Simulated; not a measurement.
# Formation energy of LuSe (zincblende structure)

Level of theory: DFT, r²SCAN, scalar-relativistic, no spin polarisation; plane waves to 500 eV with PAW datasets, Γ-centred 10×10×10 mesh, 0.05 eV Gaussian smearing. The datasets are the program's generated set soft_2.

This is a trial structure; measured cells of the compound in the Crystallography Open Database are in space group Fm-3m (rock salt).

Symmetry: F-43m, No. 216, cubic system. Conventional cell: a = 6.210 Å, b = 6.210 Å, c = 6.210 Å, α = 90.00°, β = 90.00°, γ = 90.00°. Lu (site symmetry -43m) has 4 Se at 2.69 Å as nearest neighbours. Around Se (site symmetry -43m) lie 4 Lu at 2.69 Å. (Neighbours are counted to 15 % beyond the shortest distance.)

The elements were computed in their standard states with the same datasets, cutoff and functional. Absolute energies hang on the potentials; compare differences alone.

Energy of the relaxed cell (2 atoms, smearing extrapolated to zero): -20224.647 eV. Elements, in eV/atom: Lu -14743.697, Se -5478.127.

**Question.** What is the formation energy?

**Answer.** [-20224.647 − (1 × -14743.697 + 1 × -5478.127)] / 2 = -1.41 eV/atom, or -136 kJ per mole of atoms.

The value is for 0 K, without zero-point energy. Uncorrected semilocal values for oxides, chalcogenides and halides often miss by tenths of an eV an atom. A negative value shows stability against the elements alone, not against other compounds or structures.

With 41 valence electrons in the calculation's cell and no magnetic order, the bands, two electrons each, can't all be full or empty: band theory demands a metal. (Only strong correlation, outside this picture, could make a Mott insulator of it.) A formal count (Lu³⁺, Se²⁻) leaves 1 electron a formula unit beyond the anions' closed shells. It goes into the bands above the anion p states, which fits the metal found.

Spin–orbit coupling, which matters for such heavy elements, is left out. Spin polarisation wasn't tried.

Time and hardware: the r2SCAN single point behind this (2 atoms in its input) took 42 s of wall time on 2 threads of Arm Neoverse V2, with a peak memory of 0.64 GiB. The command was `dft run input.yaml --threads 2 --pin off --max-ram 2662MiB --backend cpu --events-out ev --progress --plain --runs-dir out`. The host was shared, so the time is rough. The program was a development build.
